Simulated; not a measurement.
**Levels of theory for Ga3BSb4 (ordering on zincblende)**

All numbers come from a plane-wave code. No magnetic order. The prototype was imposed, so other structures may be more stable.

An ordered 8-atom cell of Ga3BSb4 on the zincblende lattice (P-43m), relaxed with r2SCAN. It is cubic, P-43m (No. 215); a = 5.915 Å in the conventional setting, 25.87 Å³ an atom. Around B lie 4 Sb at 2.37 Å; around Sb lie 1 B at 2.37 Å and 3 Ga at 2.63 Å; around Ga lie 4 Sb at 2.63 Å.

Relaxed lattice by functional, symmetry kept:

| functional | k mesh | a (Å) | volume (Å³/atom) |
| --- | --- | --- | --- |
| PBE | 4×4×4 | 5.981 | 26.74 |
| r2SCAN | 4×4×4 | 5.915 | 25.87 |

Band edges at fixed r2SCAN geometry:
```
  level  k mesh             gap (eV)      kind  edges  least direct gap (eV)        rough cost
    PBE   4×4×4                 0.06  indirect  Γ → R                   0.16   60 core-seconds
PBE+SOC   4×4×4  none (overlap 0.13)         –      –                      –  2.6 core-minutes
 r2SCAN   4×4×4                 0.21  indirect  Γ → R                   0.44   30 core-seconds
  HSE06   4×4×4                 0.57  indirect  Γ → R                   0.83   11 core-minutes
```
All runs use a smearing of 0.02 eV.
Wave cutoffs: 420 eV, 500 eV (r2SCAN). Gaps under 0.1 eV (PBE) can't be told from a closed one: the bands may be in normal order or already inverted, which a gap's size doesn't show.
Costs come from shared machines and give only the order; PBE's includes the band path. The runs had 4 threads of Arm Neoverse V1 (shared host).

HSE06 gives an indirect gap of 0.57 eV, from Γ to R; the least direct gap is 0.83 eV at Γ. Spin-orbit coupling changes the PBE gap by -0.199 eV, and no gap is left. With so small a gap spin-orbit coupling can invert the bands, which the size of the gap doesn't show: the edges may have crossed and parted again.

r2SCAN covers 30 % of the step from PBE to HSE06. Spin-orbit coupling moves the least or the direct gap by up to 0.20 eV, so it has to be included where a tenth of an eV counts. The levels disagree on the kind of gap: indirect with PBE, r2SCAN, HSE06; no gap with PBE+SOC.

Only the levels marked +SOC include spin-orbit coupling.

Where bands overlap the cell is a metal at that level, and these k meshes limit energies, forces and stress. Overlaps of a few tenths of an eV in semilocal functionals can be an artefact that a hybrid or GW lifts.

The meshes of the hybrids are coarse, so their gaps aren't converged to the digits shown.
